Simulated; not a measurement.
# Thickness series of a TiC/WS2/TiC junction

Aim: the conductance of TiC/WS2/TiC junctions as the barrier thickens. Both electrodes are TiC rock salt(111); the barrier is WS2 2H layers (two layers in the relaxed core). In the first transport cell, after relaxation, the nearest pair of electrode and barrier is C–S at 3.23 Å, at a slant, too long for a bond, at the lower face and C–S at 3.22 Å, at a slant, too long for a bond, at the upper one. A gap without bonds adds to the barrier. All share a net of side 3.17 Å, which strains the lower electrode by +3.5 % and the barrier by +0.0 %, against typed lattice constants near PBE's. The first steps treat the bulk electrodes alone.

Method: PBE+D3(BJ) DFT, plane waves, PAW files, in the first sound run; inputs show where later runs differ.

### 1. The starting structure

It takes space group R-3m (No. 166, trigonal). The conventional cell has a = 3.170 Å, b = 3.170 Å, c = 7.314 Å, α = 90.00°, β = 90.00°, γ = 120.00°. Nearest to Ti lie 6 C at 2.20 Å. Nearest to C lie 6 Ti at 2.20 Å. Farther neighbours are not listed.

### 2. Layer spacing of the electrode

The electrode is held to the junction's net and relaxed along the normal; its spacing is used for the ideal lead layers.

input.yaml

```yaml
crystal:
  lattice:
    - [3.17, 0.0, 0.0]
    - [-1.585, 2.74530053, 0.0]
    - [0.0, 0.0, 7.3142082553]
  atoms:
    - { symbol: Ti, position: [0.0, 0.0, 0.0] }
    - { symbol: C, position: [0.3333333333, 0.6666666667, 0.1666666667] }
    - { symbol: Ti, position: [0.6666666667, 0.3333333333, 0.3333333333] }
    - { symbol: C, position: [0.0, 0.0, 0.5] }
    - { symbol: Ti, position: [0.3333333333, 0.6666666667, 0.6666666667] }
    - { symbol: C, position: [0.6666666667, 0.3333333333, 0.8333333333] }
kpoints:
  mp_grid: { grid: [12, 12, 4] }
scf:
  occupations: { method: fermi_dirac, width: 0.1 }
  max_iter: 150
hamiltonian:
  xc: pbe
  dispersion: d3bj
relax:
  f_tol: 0.01
  max_steps: 40
  cell: { fix: [a, b, angles] }
```

Command:

```bash
> dft run input.yaml --threads 4 --pin off --max-ram 10240MiB --backend cpu --events-out ev --progress --plain --runs-dir out
```

Numbers of over 12 decimals in the logs are rounded to 6 here.

What it wrote:

```text
Engine: dft, aarch64-unknown-linux-gnu
Pseudopotentials: kind: paw
Pseudopotential: Ti, paw, valence charge 12, recommended cutoff 420 eV (normal), Ti.paw
Pseudopotential: C, paw, valence charge 4, recommended cutoff 420 eV (normal), C.paw
Functional definition: PBE
  parameter kappa = 0.804
  parameter beta = 0.066725
  exchange = pbe_x(kappa = kappa, mu = beta*pi^2/3)
  correlation = pbe_c(beta = beta)
Crystal: 6 atoms, lattice volume = 63.653 Å³
Basis set: ecut = 420 eV, 1213 PW (Γ), exchange–correlation on 48×48×100 points (8 copies of the dense FFT grid, shifted against one another)
Bands: 30, of which v1, the nominal top of the filled ones, is band 24 counted from 1 (23 counted from 0)
Symmetry: 36 space group operations
Space group: R-3m (ITA 166), of the structure as read, at distance tolerance 4.0e-5 Å
k-points: 69 of 576
Non-local potential: Ti, projectors of the file, l = 0: 3, l = 1: 2, l = 2: 3, l = 3: 1
Non-local potential: C, projectors of the file, l = 0: 2, l = 1: 2, l = 2: 1
PAW form: soft (Blöchl's): semilocal exchange-correlation on the pseudo side does not see the compensation charge
PAW one-centre angular grid: Ti, 590 points (default); XC on 64 Gauss nodes
PAW one-centre angular grid: C, 110 points (default); XC on 64 Gauss nodes
Initial density: superposition of atomic densities (neutral atoms: chi_scale 0, normalization atom), corrected by the library's trained network
Initial wavefunctions: pseudopotential atomic-orbital guess
Functional: x = pbe(κ = 0.804, μ = 0.219515), c = pbe(β = 0.066725)
SCF iter   1: F=—  HF=-8259.160242 eV  |F-HF|=—  |Δ(HF+E_count)|=         —  Δρ=3.86e-3  dr2=6.32e-3  ethr=1.77e-3  ⟨swp⟩=4.0  Hψ=7755  notcnv=0
preconditioner: auto → Kerker (q_TF=auto, 2.603 Å⁻¹)  [metal: Δε(μ)=0.140 eV  Ē_g=6.526 eV  σ=0.100 eV  W_gap=0.34  n_scr=24 (ndim 8)  ℏωp=22.8 eV  f_vac=0.000  D(μ)=0.94/eV (n_scr^D=2)]
SCF iter   2: F=—  HF=-8259.159054 eV  |F-HF|=—  |Δ(HF+E_count)|=   1.19e-3  Δρ=1.85e-3  dr2=9.78e-4  ethr=1.32e-5  ⟨swp⟩=2.2  Hψ=3212  notcnv=0
SCF iter   3: F=—  HF=-8259.159086 eV  |F-HF|=—  |Δ(HF+E_count)|=   3.23e-5  Δρ=1.03e-3  dr2=3.09e-4  ethr=2.04e-6  ⟨swp⟩=2.0  Hψ=2497  notcnv=0
SCF iter   4: F=—  HF=-8259.159097 eV  |F-HF|=—  |Δ(HF+E_count)|=   1.10e-5  Δρ=1.32e-4  dr2=9.22e-6  ethr=6.44e-7  ⟨swp⟩=2.2  Hψ=2544  notcnv=0
SCF iter   5: F=—  HF=-8259.159090 eV  |F-HF|=—  |Δ(HF+E_count)|=   7.14e-6  Δρ=2.68e-5  dr2=2.69e-7  ethr=1.92e-8  ⟨swp⟩=2.0  Hψ=2895  notcnv=0
SCF iter   6: F=-8259.159090 eV  HF=-8259.159090 eV  |F-HF|=1.31e-9  |Δ(HF+E_count)|=   9.50e-9  Δρ=8.89e-6  dr2=3.37e-8  ethr=2.08e-10  ⟨swp⟩=4.0  Hψ=6313  notcnv=0
SCF 1 converged in 6 iterations: F = -8259.159090 eV  dr2 = 3.37e-8
  greatest PAW one-centre occupation: 0.999 electrons in one spin orbital (limit 2), on the Ti atom at site 4 (counted from 0), in its partial waves of l = 0
relax step   1: F+E_penalty+E_count = -8259.15909023 eV  Δ(F+E_penalty+E_count) = +0.000e0 eV  max|allowed force component| = 3.186e-26 eV/Å  Δτ_max = 0.0000 Å  P = -16.351 GPa  Ω = 63.653 Å³  fix = [a, b, alpha, beta, gamma]  reactions: a -22.284, b -22.284 GPa  (6 SCF iters, dr2 threshold 1.00e-7 eV, accepted)
Crystal: 6 atoms, lattice volume = 62.690 Å³
Basis set: ecut = 420 eV, 1201 PW (Γ), exchange–correlation on 48×48×100 points (8 copies of the dense FFT grid, shifted against one another)
Initial density: handed on by an earlier stage of this run
Initial wavefunctions: those handed on with the density
iter 1 solved again at ethr=1.08e-5 eV; its pass at ethr=3.10e-3 eV (dr2=5.19e-3 eV) is discarded
SCF iter   1: F=—  HF=-8259.170297 eV  |F-HF|=—  |Δ(HF+E_count)|=         —  Δρ=2.82e-3  dr2=5.65e-3  ethr=1.08e-5  ⟨swp⟩=1.7  Hψ=10998  notcnv=0
preconditioner: auto → Kerker (q_TF=auto, 2.610 Å⁻¹)  [metal: Δε(μ)=0.087 eV  Ē_g=6.629 eV  σ=0.100 eV  W_gap=0.21  n_scr=22 (ndim 8)  ℏωp=23.0 eV  f_vac=0.000  D(μ)=0.91/eV (n_scr^D=2)]
SCF iter   2: F=—  HF=-8259.169352 eV  |F-HF|=—  |Δ(HF+E_count)|=   9.45e-4  Δρ=1.12e-3  dr2=5.27e-4  ethr=1.08e-5  ⟨swp⟩=2.0  Hψ=2900  notcnv=0
SCF iter   3: F=—  HF=-8259.169297 eV  |F-HF|=—  |Δ(HF+E_count)|=   5.52e-5  Δρ=5.68e-4  dr2=1.30e-4  ethr=1.10e-6  ⟨swp⟩=2.4  Hψ=2986  notcnv=0
SCF iter   4: F=—  HF=-8259.169281 eV  |F-HF|=—  |Δ(HF+E_count)|=   1.61e-5  Δρ=1.40e-4  dr2=9.09e-6  ethr=2.71e-7  ⟨swp⟩=2.1  Hψ=2758  notcnv=0
SCF iter   5: F=-8259.169279 eV  HF=-8259.169279 eV  |F-HF|=1.98e-7  |Δ(HF+E_count)|=   1.59e-6  Δρ=2.68e-5  dr2=4.64e-7  ethr=1.25e-9  ⟨swp⟩=2.9  Hψ=7391  notcnv=0
SCF 2 converged in 5 iterations: F = -8259.169279 eV  dr2 = 4.64e-7
relax step   2: F+E_penalty+E_count = -8259.16927926 eV  Δ(F+E_penalty+E_count) = -1.019e-2 eV  max|allowed force component| = 8.061e-26 eV/Å  Δτ_max = 0.0000 Å  P = -13.227 GPa  Ω = 62.690 Å³  energy of the carried Pulay correction = +1.528e-3 eV  fix = [a, b, alpha, beta, gamma]  reactions: a -20.661, b -20.661 GPa  (5 SCF iters, dr2 threshold 6.00e-7 eV, accepted)
Crystal: 6 atoms, lattice volume = 62.948 Å³
iter 1 solved again at ethr=8.87e-7 eV; its pass at ethr=3.10e-3 eV (dr2=4.26e-4 eV) is discarded
SCF iter   1: F=—  HF=-8259.170230 eV  |F-HF|=—  |Δ(HF+E_count)|=         —  Δρ=7.36e-4  dr2=3.81e-4  ethr=8.87e-7  ⟨swp⟩=2.0  Hψ=10554  notcnv=0
preconditioner: auto → Kerker (q_TF=auto, 2.608 Å⁻¹)  [metal: Δε(μ)=0.106 eV  Ē_g=6.592 eV  σ=0.100 eV  W_gap=0.25  n_scr=24 (ndim 8)  ℏωp=22.9 eV  f_vac=0.000  D(μ)=0.92/eV (n_scr^D=2)]
SCF iter   2: F=—  HF=-8259.170172 eV  |F-HF|=—  |Δ(HF+E_count)|=   5.76e-5  Δρ=2.97e-4  dr2=3.64e-5  ethr=7.94e-7  ⟨swp⟩=2.0  Hψ=2901  notcnv=0
SCF iter   3: F=—  HF=-8259.170169 eV  |F-HF|=—  |Δ(HF+E_count)|=   3.82e-6  Δρ=1.49e-4  dr2=8.64e-6  ethr=7.58e-8  ⟨swp⟩=2.6  Hψ=3263  notcnv=0
SCF iter   4: F=—  HF=-8259.170168 eV  |F-HF|=—  |Δ(HF+E_count)|=   9.29e-7  Δρ=3.90e-5  dr2=6.62e-7  ethr=1.80e-8  ⟨swp⟩=2.1  Hψ=2731  notcnv=0
SCF iter   5: F=-8259.170168 eV  HF=-8259.170168 eV  |F-HF|=1.51e-8  |Δ(HF+E_count)|=   1.19e-7  Δρ=7.09e-6  dr2=3.34e-8  ethr=1.25e-9  ⟨swp⟩=4.0  Hψ=5961  notcnv=0
SCF 3 converged in 5 iterations: F = -8259.170168 eV  dr2 = 3.34e-8
relax step   3: F+E_penalty+E_count = -8259.17016761 eV  Δ(F+E_penalty+E_count) = -8.884e-4 eV  max|allowed force component| = 1.554e-25 eV/Å  Δτ_max = 0.0000 Å  P = -14.086 GPa  Ω = 62.948 Å³  energy of the carried Pulay correction = +1.117e-3 eV  fix = [a, b, alpha, beta, gamma]  reactions: a -21.118, b -21.118 GPa  (5 SCF iters, dr2 threshold 6.00e-7 eV, accepted)
[...]
relax step   4: F+E_penalty+E_count = -8259.16911288 eV  Δ(F+E_penalty+E_count) = +1.055e-3 eV  max|allowed force component| = 5.477e-26 eV/Å  Δτ_max = 0.0000 Å  P = -14.105 GPa  Ω = 62.948 Å³  fix = [a, b, alpha, beta, gamma]  reactions: a -21.127, b -21.127 GPa  stress off target by 5.98e-2 GPa on what of the cell is left free  SCF on the basis re-selected at this cell (its energy is not comparable with the rows above)  (5 SCF iters)
[...]
relax step   5: F+E_penalty+E_count = -8259.16912945 eV  Δ(F+E_penalty+E_count) = -1.658e-5 eV  max|allowed force component| = 7.012e-26 eV/Å  Δτ_max = 0.0000 Å  P = -14.074 GPa  Ω = 62.939 Å³  energy of the carried Pulay correction = +1.484e-5 eV  fix = [a, b, alpha, beta, gamma]  reactions: a -21.111, b -21.111 GPa  (4 SCF iters, dr2 threshold 8.93e-9 eV, accepted)
iter 1 solved again at ethr=3.32e-8 eV; its pass at ethr=3.10e-3 eV (dr2=1.59e-5 eV) is discarded
SCF iter   1: F=—  HF=-8259.169118 eV  |F-HF|=—  |Δ(HF+E_count)|=         —  Δρ=1.53e-6  dr2=1.02e-9  ethr=3.32e-8  ⟨swp⟩=3.1  Hψ=12241  notcnv=0
eigensolver tolerance schedule: the retry pair's looser diagonalisation over-reported the residual by 15665.34 of it (diagonalisation noise at 0.20 of the residual, at the tolerance the schedule requests for it); recorded, not acted on — ethr = c·dr2/N_el stays at c = 1.0e-1
SCF iter   2: F=—  HF=-8259.169123 eV  |F-HF|=—  |Δ(HF+E_count)|=   4.27e-6  Δρ=8.92e-7  dr2=3.62e-10  ethr=2.12e-12  ⟨swp⟩=3.3  Hψ=4217  notcnv=0
SCF iter   3: F=—  HF=-8259.169123 eV  |F-HF|=—  |Δ(HF+E_count)|=  9.09e-12  Δρ=4.29e-7  dr2=1.27e-10  ethr=1.00e-12  ⟨swp⟩=2.0  Hψ=2894  notcnv=0
SCF iter   4: F=-8259.169123 eV  HF=-8259.169123 eV  |F-HF|=0.00e0  |Δ(HF+E_count)|=  2.00e-11  Δρ=1.18e-7  dr2=4.52e-12  ethr=1.00e-12  ⟨swp⟩=4.0  Hψ=6022  notcnv=0
SCF 6 converged in 4 iterations: F = -8259.169123 eV  dr2 = 4.52e-12
relax step   6: F+E_penalty+E_count = -8259.16912269 eV  Δ(F+E_penalty+E_count) = +6.767e-6 eV  max|allowed force component| = 7.165e-26 eV/Å  Δτ_max = 0.0000 Å  P = -14.074 GPa  Ω = 62.939 Å³  fix = [a, b, alpha, beta, gamma]  reactions: a -21.111, b -21.111 GPa  stress off target by 7.50e-4 GPa on what of the cell is left free  SCF on the basis re-selected at this cell (its energy is not comparable with the rows above)  (4 SCF iters)
basis re-selected at this cell: Δ(F+E_penalty+E_count) = +6.767e-6 eV, ΔP = -0.000 GPa vs the last step (what re-selecting the basis moved, of the pressure what is left beyond the Pulay correction that the steps carried, after the strain that the cell walked since its last selection, with what the two solves' SCF thresholds leave and, on support functions, any second-order correction that the steps lacked; it is no m [...]
SCF converged after 4 iterations
Free energy (F): -8259.169123 eV
Harris-Foulkes:  -8259.169123 eV  (|F-HF|=0.00e0)
Internal energy: -8259.138058 eV  (E = F + TS)
E sigma→0 (E₀):  -8259.153590 eV
Entropy (-TS):   -0.031064 eV (-5.177 meV/atom)
Fermi energy:    14.208213 eV
--- Per-component energies (eV) ---
  E_band       = -358.700349
  E_kinetic    = 1080.974607
  E_local      = -2383.924214  (includes V_loc(G=0)·N_el)
  E_nonlocal   = 95.716056
  E_hartree    = 961.609493
  E_xc         = -440.424182
  E_vxc        = -549.836465  (∫ρ·V_xc dr)
  E_paw        = -3435.131694  (= ΣΔE_a)
  E_vpaw       = -524.849748  (= ΣTr[D̂ρ^β])
  E_aug_tail   = 0.000405  (compensation charges beyond the density's cutoff)
  E_ewald      = -4135.372650
  E_disp       = -2.585879  (pairwise vdW)
  E_smearing   = -0.031064  (= −TS)
  E_closure    = 0.000000  (closes the sum)
  Σ components = -8259.169123   (vs F -8259.169123, Δ=0.00e0)
--- Forces (eV/Å), atoms counted from 1 ---
  atom   1  Ti     0.00000000     0.00000000     0.00000000
  atom   2  C      0.00000000     0.00000000     0.00000000
  atom   3  Ti    -0.00000000    -0.00000000    -0.00000000
  atom   4  C      0.00000000     0.00000000     0.00000000
  atom   5  Ti     0.00000000     0.00000000     0.00000000
  atom   6  C     -0.00000000    -0.00000000     0.00000000
  max |Σ_I F_I| component: 6.75e-26 eV/Å
--- Stress (GPa, compression-positive) ---
      -21.111013       0.000000       0.000000
       -0.000000     -21.111013      -0.000000
       -0.000000      -0.000000      -0.000750
  P = ⅓ Tr σ = -14.0743 GPa (-140.743 kbar)
--- Relaxed structure (4 steps of the walk, 4 accepted, 2 SCFs on fresh bases) ---
  F+E_penalty+E_count = -8259.16912269 eV   max|allowed force component| = 7.165e-26 eV/Å   (the final SCF, on the basis selected at the relaxed cell)
  cell:  # Å, volume = 62.9387 Å³
    - [3.170000, 0, 0]
    - [-1.585000, 2.745301, 0]
    - [0, 0, 7.232170]
  atoms:
    - { symbol: Ti, position: [0, 0, 0] }
    - { symbol: C, position: [0.333333, 0.666667, 0.166667] }
    - { symbol: Ti, position: [0.666667, 0.333333, 0.333333] }
    - { symbol: C, position: [0, 0, 0.5] }
    - { symbol: Ti, position: [0.333333, 0.666667, 0.666667] }
    - { symbol: C, position: [0.666667, 0.333333, 0.833333] }
```

It took 9.2 s on 4 threads of Arm Neoverse V1, shared host; peak memory 0.45 GiB; 34 s of CPU time.

Step by step:

```
step  energy less that of the first step (eV)  largest force component (eV/Å)  pressure (GPa)  volume (Å³)
   1                                   0.0000                          0.0000          -16.35        63.65
   2                                  -0.0102                          0.0000          -13.23        62.69
   3                                  -0.0111                          0.0000          -14.09        62.95
  4*                                  -0.0100                          0.0000          -14.10        62.95
   5                                  -0.0100                          0.0000          -14.07        62.94
  6*                                  -0.0100                          0.0000          -14.07        62.94
```

Relaxation steps marked * repeat the geometry before them on a plane-wave basis chosen anew for their cell, so energy and pressure can jump there.

Forces are held to the 36 operations that the run works with; a distortion that breaks them can't arise in this run.

```csv
"conventional cell, symmetrised",before,after,change
a (Å),3.170,3.170,+0.0 %
b (Å),3.170,3.170,+0.0 %
c (Å),7.314,7.232,-1.1 %
volume (Å³/atom),10.61,10.49,-1.1 %
```

The relaxed structure:

```cif
data_structure
_symmetry_space_group_name_H-M 'P 1'
_symmetry_Int_Tables_number 1
_cell_length_a 3.1700
_cell_length_b 3.1700
_cell_length_c 7.2322
_cell_angle_alpha 90.000
_cell_angle_beta 90.000
_cell_angle_gamma 120.000
_cell_volume 62.94
loop_
_atom_site_label
_atom_site_type_symbol
_atom_site_fract_x
_atom_site_fract_y
_atom_site_fract_z
_atom_site_occupancy
Ti1 Ti 0.00000 0.00000 0.00000 1
C2 C 0.33333 0.66667 0.16667 1
Ti3 Ti 0.66667 0.33333 0.33333 1
C4 C 0.00000 0.00000 0.50000 1
Ti5 Ti 0.33333 0.66667 0.66667 1
C6 C 0.66667 0.33333 0.83333 1
```

This step gave:

| Quantity | Value |
| --- | --- |
| free energy | -8259.1691 eV |
| Fermi energy | 14.21 eV |
| pressure | -14.07 GPa |

(Continued in part 2 of 5.)

[Logs are printed without paths, hosts, clocks, repeated set-up lines and the standing remarks that a program may print on its own settings, such as how far it seeks lower states.]

[Hosts, paths, dates, database ids (printed as entryN), source tags and the programs' standing remarks are cut or masked in the printed files.]
